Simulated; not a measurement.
The calculation used an electronic-structure code, DFT PBE, scalar-relativistic, plane waves, PAW. Settings: cutoff 420 eV, Γ-centred meshes spaced at most about 0.3 Å⁻¹, and about 0.25 Å⁻¹ or finer for metals (2π included), Gaussian smearing. No spin polarisation.

These are static total energies at zero pressure.

Compare these two cells of Sc3PN2, each relaxed at this level.

A.

```cif
data_structure
_symmetry_space_group_name_H-M 'P-4m2'
_symmetry_Int_Tables_number 115
_cell_length_a 3.3544
_cell_length_b 3.3544
_cell_length_c 8.6247
_cell_angle_alpha 90.000
_cell_angle_beta 90.000
_cell_angle_gamma 90.000
_cell_volume 97.04
loop_
_atom_site_label
_atom_site_type_symbol
_atom_site_symmetry_multiplicity
_atom_site_Wyckoff_symbol
_atom_site_fract_x
_atom_site_fract_y
_atom_site_fract_z
_atom_site_occupancy
Sc1 Sc 1 b 0.50000 0.50000 0.00000 1
Sc2 Sc 2 g 0.00000 0.50000 0.37968 1
P1 P 1 a 0.00000 0.00000 0.00000 1
N1 N 2 g 0.00000 0.50000 0.61844 1
```

B.

```cif
data_structure
_symmetry_space_group_name_H-M 'Cmmm'
_symmetry_Int_Tables_number 65
_cell_length_a 4.8545
_cell_length_b 10.7086
_cell_length_c 3.6642
_cell_angle_alpha 90.000
_cell_angle_beta 90.000
_cell_angle_gamma 90.000
_cell_volume 190.48
loop_
_atom_site_label
_atom_site_type_symbol
_atom_site_symmetry_multiplicity
_atom_site_Wyckoff_symbol
_atom_site_fract_x
_atom_site_fract_y
_atom_site_fract_z
_atom_site_occupancy
Sc1 Sc 2 b 0.50000 0.00000 0.00000 1
Sc2 Sc 4 j 0.50000 0.33553 0.50000 1
P1 P 2 a 0.00000 0.00000 0.00000 1
N1 N 4 j 0.50000 0.14750 0.50000 1
```

Question: Which would you expect to be lower, and how large is the difference?

Answer: B is lower, by 139 meV/atom. A has space group P-4m2 (No. 115), 16.2 Å³/atom and a gap of 0.04 eV on its mesh; B has space group Cmmm (No. 65), 15.9 Å³/atom and no gap. Counting N or P atoms around Sc (for each partner element, those within 1.25 times its shortest distance or 1.15 times the sum of covalent radii, where it is the nearest in units of that sum or under 1.3; a plus sign parts groups by distance over the sum of covalent radii; a slash parts the counts of unlike sites), A has Sc 4/1+4 and B has Sc 5/2+4. In A, Sc on a site of symmetry -4m2 has 4 P at 2.37 Å; P is surrounded by 4 Sc at 2.37 Å; around N lie 1 Sc at 2.06 Å and 4 Sc at 2.37 Å; 1 more site not described. In B, Sc on a site of symmetry mmm is surrounded by 4 N at 2.42 Å and 2 P at 2.43 Å; P has 6 Sc at 2.43–2.54 Å; N is surrounded by 1 Sc at 2.01 Å and 4 Sc at 2.42–2.43 Å; 1 more site not described. Both come from invented guesses.

Cells relaxed within their symmetry can be saddle points.
